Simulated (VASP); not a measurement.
ScSi:

```xyz
2
Lattice="0.0000 2.5074 2.5074 2.5074 0.0000 2.5074 2.5074 2.5074 0.0000" Properties=species:S:1:pos:R:3 pbc="T T T"
Sc    0.0000    0.0000    0.0000
Si    2.5074    2.5074    2.5074
```

The cell was built by a generator and needn't be a form met in nature.

```yaml
Program: VASP 6.6.1
Task: relaxation of cell and atoms
Functional: SCAN
Potentials_or_basis: VASP PAW PBE potentials, release 64 (Sc_sv, Si)
Cutoff: 600 eV
k_mesh: 9 × 9 × 9
Occupations: gaussian, width 0.05 eV
Spin: no spin polarisation
```

At the start: pressure 30.8 GPa; volume 15.76 Å³/atom.

Task: Where does the relaxation end?

Result: Over 3 steps the energy falls by 363.7 meV/atom and the volume is 20.36 Å³/atom (+29.1 %); space group Fm-3m (No. 225, to 0.05 Å).

Step by step:
| step | energy change (eV) | largest force (eV/Å) | pressure (GPa) | volume (Å³) |
| --- | --- | --- | --- | --- |
| 1 | 0.0000 | 0.0000 | 30.79 | 31.53 |
| 2 | -0.5136 | 0.0000 | -9.15 | 47.47 |
| 3 | -0.7274 | 0.0000 | -0.01 | 40.72 |

Final structure:
```xyz
2
Lattice="0.0000 2.7306 2.7306 2.7306 0.0000 2.7306 2.7306 2.7306 0.0000" Properties=species:S:1:pos:R:3 pbc="T T T"
Sc    0.0000    0.0000    0.0000
Si    2.7306    2.7306    2.7306
```

Caveat: the volume moved by over 15 % at a fixed basis, so the end points are rough; the PAW data sets were made with another functional, which shifts forces and pressure a little.

Cost: the SCAN cell relaxation behind this (2 atoms in its input) took 2.4 min (wall time) on one MPI rank of AMD EPYC 9R45 (Zen 5). Command: `mpirun -np 1 vasp_std > vasp.out`. The host was shared with other jobs, which can slow a run.
